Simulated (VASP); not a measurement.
## A VASP 6.6.1 single-point calculation on Li$_{2}$S

INCAR

```
LCHARG = .FALSE.
ENCUT = 520
NSW = 0
SIGMA = 0.01
IBRION = -1
LREAL = .FALSE.
EDIFF = 1E-7
ISMEAR = 0
LWAVE = .FALSE.
PREC = Accurate
NBANDS = 13
ALGO = Normal
NELM = 120
ISIF = 2
LASPH = .TRUE.
GGA = PE
```

KPOINTS

```
KPOINTS created by Atomic Simulation Environment
0
Gamma
8 8 8
0 0 0
```

POSCAR

```
S  Li
 1.0000000000000000
    -0.0000000000000000    2.8452942294682249    2.8452942294682249
     2.8452942294682249    0.0000000000000000    2.8452942294682249
     2.8452942294682249    2.8452942294682249   -0.0000000000000000
 S   Li
   1   2
Cartesian
 -0.0000000000000000  0.0000000000000000  0.0000000000000000
  1.4226471147341122  1.4226471147341122  1.4226471147341122
  4.2679413442023364  4.2679413442023364  4.2679413442023364
```

The recommended PBE PAW datasets give the neutral cell 12 valence electrons.

Command

```
mpirun -np 1 vasp_std
```

OSZICAR

```
N       E                     dE             d eps       ncg     rms          rms(c)
DAV:   1     0.485310230101E+02    0.48531E+02   -0.53040E+03   754   0.892E+02
DAV:   2    -0.464209604316E+01   -0.53173E+02   -0.50672E+02   945   0.196E+02
DAV:   3    -0.121340201062E+02   -0.74919E+01   -0.74392E+01  1434   0.482E+01
DAV:   4    -0.122946138545E+02   -0.16059E+00   -0.16048E+00   975   0.101E+01
DAV:   5    -0.122987988761E+02   -0.41850E-02   -0.41850E-02  1201   0.124E+00    0.388E+00
DAV:   6    -0.120005209533E+02    0.29828E+00   -0.50424E-01   903   0.283E+00    0.291E+00
DAV:   7    -0.119848676046E+02    0.15653E-01   -0.13666E-01  1062   0.165E+00    0.181E+00
DAV:   8    -0.119960242524E+02   -0.11157E-01   -0.29374E-02   957   0.930E-01    0.788E-01
DAV:   9    -0.119954630979E+02    0.56115E-03   -0.98638E-04  1029   0.187E-01    0.489E-01
DAV:  10    -0.119956270356E+02   -0.16394E-03   -0.15242E-03   834   0.194E-01    0.288E-01
DAV:  11    -0.119956126483E+02    0.14387E-04   -0.96333E-05  1109   0.661E-02    0.103E-01
DAV:  12    -0.119956152225E+02   -0.25741E-05   -0.25952E-06   954   0.126E-02    0.775E-02
DAV:  13    -0.119956179148E+02   -0.26924E-05   -0.11362E-05   937   0.173E-02    0.319E-03
DAV:  14    -0.119956179178E+02   -0.29975E-08   -0.70067E-07   998   0.665E-03
   1 F= -.11995618E+02 E0= -.11995618E+02  d E =-.367820E-11
```

Standard output (part)

```
POSCAR found type information on POSCAR S Li
 POSCAR found :  2 types and       3 ions
 LDA part: xc-table for (Slater+PW92), standard interpolation
 POSCAR, INCAR and KPOINTS ok, starting setup
 WAVECAR not read
 entering main loop
```

From OUTCAR

```
k-points           NKPTS =     29   k-points in BZ     NKDIM =     29   number of bands    NBANDS=     13

   NELECT =      12.0000    total number of electrons

   dimension x,y,z NGX =    30 NGY =   30 NGZ =   30
   dimension x,y,z NGXF=    60 NGYF=   60 NGZF=   60

  energy-cutoff  :      520.00
  volume of cell :       46.07
      direct lattice vectors                 reciprocal lattice vectors
     0.000000000  2.845294229  2.845294229    -0.175728751  0.175728751  0.175728751
     2.845294229  0.000000000  2.845294229     0.175728751 -0.175728751  0.175728751
     2.845294229  2.845294229  0.000000000     0.175728751  0.175728751 -0.175728751

 k-points in reciprocal lattice and weights: KPOINTS created by Atomic Simulation Env
   0.00000000  0.00000000  0.00000000       0.002
   0.12500000  0.00000000  0.00000000       0.016
   0.25000000  0.00000000  0.00000000       0.016
   0.37500000  0.00000000  0.00000000       0.016
   0.50000000  0.00000000  0.00000000       0.008
   0.12500000  0.12500000  0.00000000       0.012
   0.25000000  0.12500000  0.00000000       0.047
   0.37500000  0.12500000  0.00000000       0.047
   ...

 E-fermi :   1.5286

 k-point     1 :       0.0000    0.0000    0.0000
  band No.  band energies     occupation
      1     -42.6847      2.00000
      2     -42.6414      2.00000
      3      -9.5445      2.00000
      4       1.4886      2.00000
      5       1.4886      2.00000
      6       1.4886      2.00000
      7       5.7844      0.00000
      8       7.7199      0.00000
      9       7.7199      0.00000
     10       7.7199      0.00000
     11      12.6781      0.00000
     12      12.6781      0.00000
     13      13.9349      0.00000

 k-point     2 :       0.1250    0.0000    0.0000
  band No.  band energies     occupation
      1     -42.6830      2.00000
      2     -42.6429      2.00000
      3      -9.4876      2.00000
      4       0.8912      2.00000
      5       1.4003      2.00000
      6       1.4003      2.00000
      7       6.2150      0.00000
      8       7.9562      0.00000
      9       7.9563      0.00000
     10       8.0739      0.00000
     11      11.7154      0.00000
     12      11.7154      0.00000
     13      14.0828      0.00000

 k-point     3 :       0.2500    0.0000    0.0000
  band No.  band energies     occupation
      1     -42.6779      2.00000
      2     -42.6473      2.00000
      3      -9.3416      2.00000
      4      -0.2023      2.00000
      5       1.2091      2.00000
      6       1.2091      2.00000
      7       6.8833      0.00000
      8       8.2823      0.00000
      9       8.2823      0.00000
     10       8.9232      0.00000
     11      11.3474      0.00000
     12      11.3474      0.00000
     13      14.5258      0.00000

 k-point     4 :       0.3750    0.0000    0.0000
  band No.  band energies     occupation
      1     -42.6706      2.00000
      2     -42.6540      2.00000
      3      -9.1810      2.00000
      4      -1.0711      2.00000
      5       1.0422      2.00000
      6       1.0422      2.00000
      7       7.4050      0.00000
      8       8.1821      0.00000
      9       8.1821      0.00000
     10       9.6560      0.00000
     11      12.4236      0.00000
     12      12.4236      0.00000
     13      15.0823      0.00000

 ...

  Total        0.0680145      0.0680145      0.0680145      0.0000000      0.0000000      0.0000000
  in kB        2.3653766      2.3653766      2.3653766      0.0000000      0.0000000      0.0000000
  external PRESSURE =       2.3653766 kB  Pullay stress =       0.0000000 kB

 POSITION                                       TOTAL-FORCE (eV/Angst)
 -----------------------------------------------------------------------------------
      0.00000      0.00000      0.00000         0.000000      0.000000      0.000000
      1.42265      1.42265      1.42265        -0.000000     -0.000000      0.000000
      4.26794      4.26794      4.26794         0.000000      0.000000     -0.000000
 -----------------------------------------------------------------------------------
    total drift:                                0.000000     -0.000000      0.000000

  FREE ENERGIE OF THE ION-ELECTRON SYSTEM (eV)
  ---------------------------------------------------
  free  energy   TOTEN  =       -11.9956179178 eV

  energy  without entropy=      -11.9956179178  energy(sigma->0) =      -11.99561792
```

It converged. Results: gap between bands v and c on the k mesh 3.39 eV; least direct gap on the k mesh 4.30 eV; pressure 0.2 GPa. Band v is the last that the valence electrons fill when counted band by band, and c is the next.

On sound settings r²SCAN gives a gap of 3.86 eV on its mesh and a pressure of -0.1 GPa for the intended cell.

The run took about 20 s on one core of a shared host (Intel Xeon Platinum 8488C) and held 0.16 GiB at most.
